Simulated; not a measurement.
Two free-standing sheets computed with a PAW code: HfS2 (1T monolayer, relaxed with r2SCAN, a = 3.649 Å); SnF2 (2H monolayer, relaxed with r2SCAN, a = 3.599 Å). Levels count from the vacuum; they are Kohn-Sham or hybrid levels of free sheets, without interface dipoles, strain from stacking or quasiparticle shifts. Simulated, non-magnetic, generated structures, which need not be known phases.

```tsv
level	HfS2 valence top (eV)	HfS2 conduction bottom (eV)	SnF2 valence top (eV)	SnF2 conduction bottom (eV)
PBE	-6.41	-5.06	-6.96	-4.62
r2SCAN	-6.73	-5.04	-7.14	-4.61
HSE06	-7.06	-4.87	-7.66	-4.51
HSE06+SOC	-6.97	-4.86	-7.64	-4.53
PBE0	-7.40	-4.53	-8.04	-4.18
```

Problem. Work out the band offsets of the pair with HSE06+SOC.

Solution. Valence offset: -6.97 − (-7.64) = 0.67 eV, with HfS2 on top. Conduction offset: |-4.86 − (-4.53)| = 0.33 eV, with HfS2 lower.

Problem. Which type of alignment is that, and where do carriers collect?

Solution. Type I: both edges of HfS2 lie inside the gap of SnF2, so electrons and holes collect in HfS2. All levels in the table give this type.

Problem. What is the lattice mismatch?

Solution. (3.599 − 3.649)/3.649 = -1.4 %, small enough for a commensurate stack with little strain.

Problem. Do the edges of SnF2 straddle the water redox levels at pH 0, −4.44 and −5.67 eV?

Solution. The conduction bottom, -4.53 eV, lies 0.09 eV below H⁺/H₂, and the valence top, -7.64 eV, 1.97 eV below O₂/H₂O: too close to call, since an edge lies within 0.15 eV of a redox level.

Only the levels marked +SOC include spin-orbit coupling.

The meshes of the hybrids are coarse, so their gaps aren't converged to the digits shown.

For some runs the program warns that the potential is rough where the density is thin, which bears on empty states near the vacuum.

Time and hardware: 7 of the runs behind this (inputs of 3 atoms) needed 6.6 s to 2 min of wall time each (median 40 s), on 2 threads of AMD EPYC 7R13 (Zen 3), plus one NVIDIA H100 GPU for 5 of the runs. Among them: PBE band structure, 6.6 s on 2 threads; PBE0 single point, 38 s on one NVIDIA H100 GPU, with 2 threads; r2SCAN relaxation, 40 s on one NVIDIA H100 GPU, with 2 threads; PBE relaxation, 2 min on one NVIDIA H100 GPU, with 2 threads. This isn't a like-for-like benchmark. The hosts were shared, so the times are rough. The program was a development build.
